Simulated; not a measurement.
# Two states of LuMn2Al2

```yaml
crystal:
  lattice:
    - [4.11646, -0.13535, -0.07961]
    - [-2.17544, 3.64536, 0.03611]
    - [-0.12659, -0.00678, 6.68863]
  atoms:
    - { symbol: Al, position: [0.33214, 0.60510, 0.64015] }
    - { symbol: Al, position: [0.64414, 0.31295, 0.37141] }
    - { symbol: Lu, position: [0.99774, 0.97156, 0.98939] }
    - { symbol: Mn, position: [0.35627, 0.65488, 0.25550] }
    - { symbol: Mn, position: [0.68075, 0.34281, 0.73811] }
```

Level: PBEsol; 420 eV; 5×5×3 Γ-centred mesh; cold occupations (width 0.0283 eV); the program, fixed geometry.

State A: Mn4 along (-0.29, -0.03, 0.96), Mn5 along (0.28, 0.04, -0.96) (spinors with spin-orbit coupling). State B: Mn4 along (0.03, -0.07, 1.00), Mn5 along (0.03, -0.07, 1.00) (spinors with spin-orbit coupling).

**Question.** Compare the two self-consistent states.

**Answer.** State B is lower by 34.4 meV an atom at zero smearing.

```csv
state,free energy (meV/atom),largest moment in a small sphere (μB),net moment (μB/cell),gap on mesh (eV),pressure (GPa),largest force (eV/Å)
A,34.4,2.80,0.25,metal,-1.4,1.73
B,0.0,2.83,5.50,metal,-1.8,1.63
```

Origin: a cell with some sites substituted, so it need not be a known compound. Caveats: the k mesh is coarse if the cell is a metal; atoms or cell far from equilibrium; the SCF threshold is loose for a stress.

Run times: of two timed runs behind this (inputs of 5 atoms), the shorter took 4.5 min of wall time and the longer 6.7 min, on 2 threads (processor not recorded). The program was a development build.
